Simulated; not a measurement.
## NbN: from a first guess to the relaxed zincblende type

First guess:

```yaml
crystal:
  lattice:
    - [0.00000, 2.27179, 2.27179]
    - [2.27179, 0.00000, 2.27179]
    - [2.27179, 2.27179, 0.00000]
  atoms:
    - { symbol: Nb, position: [0.00000, 0.00000, 0.00000] }
    - { symbol: N, position: [0.25000, 0.25000, 0.25000] }
```

All numbers below come from DFT, PBE, PAW with the program's default frozen-core files, scalar-relativistic.

Cell and atoms relax within the symmetry of the start on a 15×15×15 k mesh with 0.05 eV Fermi–Dirac smearing.

The start is built from a prototype, known or not as a phase of this compound; the cutoff is 420 eV.

Task: What is the pressure of the first guess?

Result: 43.6 GPa.

Task: What does it relax to?

Result: a = 4.764 Å, b = 4.764 Å, c = 4.764 Å, α = 90.00°, β = 90.00°, γ = 90.00° (conventional cell), 13.52 Å³ per atom:
```cif
data_structure
_symmetry_space_group_name_H-M 'F-43m'
_symmetry_Int_Tables_number 216
_cell_length_a 4.7643
_cell_length_b 4.7643
_cell_length_c 4.7643
_cell_angle_alpha 90.000
_cell_angle_beta 90.000
_cell_angle_gamma 90.000
_cell_volume 108.14
loop_
_atom_site_label
_atom_site_type_symbol
_atom_site_symmetry_multiplicity
_atom_site_Wyckoff_symbol
_atom_site_fract_x
_atom_site_fract_y
_atom_site_fract_z
_atom_site_occupancy
Nb1 Nb 4 a 0.00000 0.00000 0.00000 1
N1 N 4 d 0.25000 0.25000 0.75000 1
```

Task: How much energy does the relaxation release?

Result: 216 meV/atom.

The run behind this (2 atoms in its input) took 29 s of wall time on one thread (processor not recorded). The command was `dft run input.yaml --threads 1 --pin off --max-ram 2048MiB --backend cpu --events-out ev --progress --plain --runs-dir out`. The program was a development build.
